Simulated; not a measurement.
NiF₂: relaxation

Launch command:

```bash
dft run input.yaml --threads 2 --pin off --max-ram 4096MiB --backend cpu --events-out ev --progress --plain --runs-dir out
```

Input:

```yaml
crystal:
  lattice:
    - [4.78461454, 0.0, 0.0]
    - [0.0, 4.78461454, 0.0]
    - [0.0, 0.0, 3.14517439]
  atoms:
    - { symbol: Ni, position: [0.0, 0.0, 0.0], spin: 2.0 }
    - { symbol: Ni, position: [0.5, 0.5, 0.5], spin: -2.0 }
    - { symbol: F, position: [0.304, 0.304, 0.0] }
    - { symbol: F, position: [0.696, 0.696, 0.0] }
    - { symbol: F, position: [0.804, 0.196, 0.5] }
    - { symbol: F, position: [0.196, 0.804, 0.5] }
kpoints:
  mp_grid: { grid: [5, 5, 7], shift: [0, 0, 0] }
magnetization:
  spin_polarized: true
scf:
  occupations: { method: fermi_dirac }
  lower_state_search: "off"
hamiltonian:
  pseudopotentials: { kind: paw }
  xc: pbe
basis:
  ecutwfc: 420
  fft_grid_basis: typed
relax:
  max_steps: 40
  cell: { p_target: 0.0 }
output:
  forces: true
  stress: true
  eigenvalues: true
  bader: true
  populations: true
  elf: true
  write_potential: true
  volumetric_format: npy
  dos:
    e_range: [-12, 8]
    de: 0.05
    projected: { site_lists: { F: [F], Ni: [Ni] } }
checkpoint:
  read: saved_state
```

Origin of the cell: a known structure type with other elements, at an estimated volume, so it need not be a known compound.

The smearing width isn't typed, so it takes its default of 0.1 eV.

The saved state is a converged single point of the same cell, with its larger moments on Ni1 up, Ni2 down.

Steps («new basis» is an SCF on plane waves selected anew at the same cell):

| step | ΔF (meV/atom) | max force component (eV/Å) | P (GPa) | volume (Å³) | SCF iterations | step was |
| --- | --- | --- | --- | --- | --- | --- |
| 1 | 0.0 | 0.030 | -4.34 | 72.00 | 11 | accepted |
| 2 | -6.0 | 0.012 | -2.28 | 70.59 | 8 | accepted |
| 3 | -8.9 | 0.005 | 0.14 | 69.08 | 8 | accepted |
| 4 | -8.8 | 0.003 | -0.01 | 69.16 | 6 | accepted |
| 5 | -7.1 | 0.003 | -0.31 | 69.16 | 8 | new basis |
| 6 | -7.3 | 0.001 | -0.01 | 68.98 | 6 | accepted |
| 7 | -7.1 | 0.001 | -0.02 | 68.98 | 7 | new basis |

Step 1, with forces in eV/Å:

```xyz
6
Lattice="4.785 0.000 0.000 0.000 4.785 0.000 0.000 0.000 3.145" Properties=species:S:1:pos:R:3:forces:R:3 pbc="T T T" step=1
Ni    0.000    0.000    0.000    0.000    0.000    0.000
Ni    2.392    2.392    1.573    0.000    0.000    0.000
F     1.455    1.455    0.000    0.030    0.030    0.000
F     3.330    3.330    0.000   -0.030   -0.030    0.000
F     3.847    0.938    1.573    0.030   -0.030    0.000
F     0.938    3.847    1.573   -0.030    0.030    0.000
```

Step 2, with forces in eV/Å:

```xyz
6
Lattice="4.755 0.000 0.000 0.000 4.755 0.000 0.000 0.000 3.122" Properties=species:S:1:pos:R:3:forces:R:3 pbc="T T T" step=2
Ni    0.000    0.000    0.000    0.000    0.000    0.000
Ni    2.378    2.378    1.561    0.000    0.000    0.000
F     1.445    1.445    0.000    0.011    0.011    0.000
F     3.311    3.311    0.000   -0.011   -0.011    0.000
F     3.822    0.933    1.561    0.012   -0.012    0.000
F     0.933    3.822    1.561   -0.012    0.012    0.000
```

Step 3, with forces in eV/Å:

```xyz
6
Lattice="4.723 0.000 0.000 0.000 4.723 0.000 0.000 0.000 3.097" Properties=species:S:1:pos:R:3:forces:R:3 pbc="T T T" step=3
Ni    0.000    0.000    0.000    0.000    0.000    0.000
Ni    2.362    2.362    1.548    0.000    0.000    0.000
F     1.433    1.433    0.000   -0.005   -0.005    0.000
F     3.290    3.290    0.000    0.005    0.005    0.000
F     3.795    0.928    1.548   -0.005    0.005    0.000
F     0.928    3.795    1.548    0.005   -0.005    0.000
```

Step 5, with forces in eV/Å:

```xyz
6
Lattice="4.725 0.000 0.000 0.000 4.725 0.000 0.000 0.000 3.098" Properties=species:S:1:pos:R:3:forces:R:3 pbc="T T T" step=5
Ni    0.000    0.000    0.000    0.000    0.000    0.000
Ni    2.363    2.363    1.549    0.000    0.000    0.000
F     1.433    1.433    0.000    0.003    0.003    0.000
F     3.292    3.292    0.000   -0.003   -0.003    0.000
F     3.796    0.930    1.549    0.003   -0.003    0.000
F     0.930    3.796    1.549   -0.003    0.003    0.000
```

Step 7, with forces in eV/Å:

```xyz
6
Lattice="4.721 0.000 0.000 0.000 4.721 0.000 0.000 0.000 3.095" Properties=species:S:1:pos:R:3:forces:R:3 pbc="T T T" step=7
Ni    0.000    0.000    0.000    0.000    0.000    0.000
Ni    2.360    2.360    1.548    0.000    0.000    0.000
F     1.432    1.432    0.000   -0.001   -0.001    0.000
F     3.289    3.289    0.000    0.001    0.001    0.000
F     3.792    0.929    1.548   -0.001    0.001    0.000
F     0.929    3.792    1.548    0.001   -0.001    0.000
```

```
Free energy lowered by                                  : 7.1 meV/atom
Volume change                                           : -4.19 %
Final pressure                                          : -0.02 GPa
Relaxation steps listed                                 : 7
Site moments at the end (small spheres, which read low) : Ni1 +1.6, Ni2 -1.6 μB
Total moment                                            : 0.00 μB
```

Caveats: the relaxation held the start's symmetry, so the end may be a saddle point.

The run took 39 s on 2 threads of Intel(R) Xeon(R) 6975P-C (Granite Rapids), with other jobs on the host, peak memory 0.5 GiB, from a saved density.
